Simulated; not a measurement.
How far is PAW off for GaN?

```
Ga N
1.0
     2.96746    0.00000    0.00000
    -1.48373    2.56989    0.00000
     0.00000    0.00000    5.03274
Ga N
2 2
Direct
  0.00000 0.00000 0.00000
  0.00000 0.00000 0.50000
  0.33333 0.66667 0.25000
  0.66667 0.33333 0.75000
```

Atom numbers follow the list: Ga1, Ga2, N3, N4.

The cell was built from the NiAs type and relaxed in the same program, and has space group P6_3/mmc; it needn't be a known or the stable phase.

Levels of theory: DFT, r2SCAN, PAW with the program's default frozen-core files, scalar-relativistic; DFT, r2SCAN, all-electron PAW with datasets made for the crystal, scalar-relativistic; DFT, r2SCAN, all-electron LAPW, scalar-relativistic.

For PAW: a Γ-centred 12×12×7 k mesh, Fermi–Dirac smearing of 0.08 eV, cutoff 500 eV, no spin polarisation; the PAW files were made with PBE, and the program remakes their frozen cores for this functional. The crystal-made all-electron datasets (AE datasets) take a cutoff of 380 eV at this cell. LAPW targets a basis error of 0.5 meV/atom. The runs share mesh, smearing and spin set-up. Plane-wave (PAW) pressures include the program's estimate of the Pulay term.

Stress and pressure are positive in compression.

Levels count from the top of the valence band.

```
                             quantity     PAW  AE datasets    LAPW
                       pressure (GPa)   -0.03         0.14    0.13
                        band gap (eV)   1.904        1.912   1.910
       highest filled level at M (eV)  -0.266       -0.264  -0.266
         lowest empty level at M (eV)   4.185        4.192   4.189
       highest filled level at L (eV)  -1.782       -1.779  -1.781
         lowest empty level at L (eV)   3.565        3.571   3.569
       highest filled level at H (eV)  -0.793       -0.791  -0.794
         lowest empty level at H (eV)   6.008        6.015   6.013
field gradient Vzz at Ga1 (10²¹ V/m²)   -1.20        -1.36       –
 field gradient Vzz at N3 (10²¹ V/m²)    1.17         1.15       –
```

PAW's pressure differs from the LAPW value by -0.16 GPa.

Timing: 3 timed runs behind this (inputs of 4 atoms) took 51 to 85 s of wall time each, on one thread of AMD EPYC 7R43 (Zen 3). Launch command: `dft run input.yaml --threads 1 --pin off --max-ram 3072MiB --backend cpu --events-out ev --progress --plain --runs-dir out`. The hosts were shared with other jobs. The program was a development build.
